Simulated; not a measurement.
Space group P-4m2 (No. 115). a = 4.626 Å, b = 4.626 Å, c = 9.592 Å, α = 90.00°, β = 90.00°, γ = 90.00°
```
atom  site  symmetry       x       y       z
  Cd    2f      2mm. 0.5000  0.5000  0.3585
  Cd    1a      -4m2  0.0000  0.0000  0.0000
  Te    2g      2mm. 0.0000  0.5000  0.1762
```

Equation of state of this Cd3Te2 structure (not necessarily the ground state), with shape and atoms relaxed at each volume where symmetry leaves them free. The calculation used DFT PBE, scalar-relativistic, plane waves, PAW.

Plane waves to 420 eV, a k mesh through Γ of 8×8×4 on the computed 5-atom cell and Gaussian smearing (0.01 eV); no spin polarisation.

```json
{"V (Å³/atom)": "38.595", "E − E(largest V) (meV/atom)": "1.33", "P (GPa)": "1.53", "gap on mesh (eV)": "0.44"}
{"V (Å³/atom)": "39.827", "E − E(largest V) (meV/atom)": "-7.18", "P (GPa)": "0.70", "gap on mesh (eV)": "0.31"}
{"V (Å³/atom)": "41.059", "E − E(largest V) (meV/atom)": "-9.71", "P (GPa)": "-0.02", "gap on mesh (eV)": "0.21"}
{"V (Å³/atom)": "42.290", "E − E(largest V) (meV/atom)": "-7.08", "P (GPa)": "-0.64", "gap on mesh (eV)": "0.11"}
{"V (Å³/atom)": "43.522", "E − E(largest V) (meV/atom)": "0.00", "P (GPa)": "-1.18", "gap on mesh (eV)": "0.03"}
```

Question: Fit a third-order Birch–Murnaghan equation, E = E0 + (9V0B0/16)·[(x − 1)³B0' + (x − 1)²(6 − 4x)] with x = (V0/V)^(2/3), to E(V).

Answer: V0 = 41.02 Å³/atom, B0 = 22 GPa, B0' = 3.9.

Spin-orbit coupling is left out, which matters for the bands of heavy elements.

The cell was found from a proposed guess, not taken from experiment.

Time and hardware: of two of the runs behind this (PBE cell relaxation; inputs of 5 atoms), the shorter took 51 s of wall time and the longer 3 min, on one thread of Arm Neoverse V2. Launch command: `dft run input.yaml --threads 1 --pin off --max-ram 2560MiB --backend cpu --events-out ev --progress --plain --runs-dir out`. The hosts were shared with other jobs. The program was a development build.
